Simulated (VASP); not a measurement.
Here is a VASP 6.6.1 calculation.

Contents of INCAR:

```
  ALGO = Fast
  EDIFF = 1E-4
  EDIFFG = -0.08
  ENCUT = 520
  GGA = PE
  IBRION = 2
  ISIF = 3
  ISMEAR = 0
  LASPH = True
  LCHARG = False
  LREAL = False
  LWAVE = False
  NELM = 60
  NSW = 24
  PREC = Normal
  SIGMA = 0.15
```

Contents of KPOINTS:

```
k-points
0
Gamma
  3 3 4
```

Contents of POSCAR:

```
Ba2ZrO4
1.0
    3.5737275200     -4.9854878800      0.0000000000
    3.5737275200      4.9854878800      0.0000000000
    0.0000000000      0.0000000000      3.4487681600
Ba Zr O
2 1 4
Direct
    0.5000000000      0.0000000000      0.5000000000
    0.0000000000      0.5000000000      0.5000000000
    0.0000000000      0.0000000000      0.0000000000
    0.2334440100      0.2334440100      0.5000000000
    0.7665559900      0.7665559900      0.5000000000
    0.7599650000      0.2400350000      0.0000000000
    0.2400350000      0.7599650000      0.0000000000
```

Potentials or basis: VASP PAW PBE potentials, release 64 (Ba_sv, Zr_sv, O).

Run with:

```sh
$ cat potpaw_PBE.64/Ba_sv/POTCAR potpaw_PBE.64/Zr_sv/POTCAR potpaw_PBE.64/O/POTCAR > POTCAR
$ mpirun -np 1 vasp_std > vasp.out
```

Problem. Predict the relaxed cell.

Solution. a = 6.578 Å, b = 6.578 Å, c = 3.495 Å, α = 90.00°, β = 90.00°, γ = 105.21°.

Problem. Predict the relaxed volume.

Solution. 20.85 Å³/atom.

Problem. What does it give for the space group after relaxing (to 0.05 Å)?

Solution. Cmmm (No. 65).

Final structure:
```xyz
7
Lattice="3.9947 -5.2256 0.0000 3.9947 5.2256 0.0000 0.0000 0.0000 3.4953" Properties=species:S:1:pos:R:3 pbc="T T T"
Ba    1.9974   -2.6128    1.7477
Ba    1.9974    2.6128    1.7477
Zr    0.0000    0.0000    0.0000
O     1.3550    0.0000    1.7477
O     6.6345    0.0000    1.7477
O     3.9947   -3.1339    0.0000
O     3.9947    3.1339    3.4953
```

Caveat: the k mesh is coarse (spacing up to 0.46 Å⁻¹), so the values aren't converged; the volume moved by over 15 % at a fixed basis, so the end points are rough.

Run time: the PBE cell relaxation behind this (7 atoms in its input) needed 1.7 min on one MPI rank of Intel Xeon 6975P-C (Granite Rapids). The host was shared, so the time is rough.
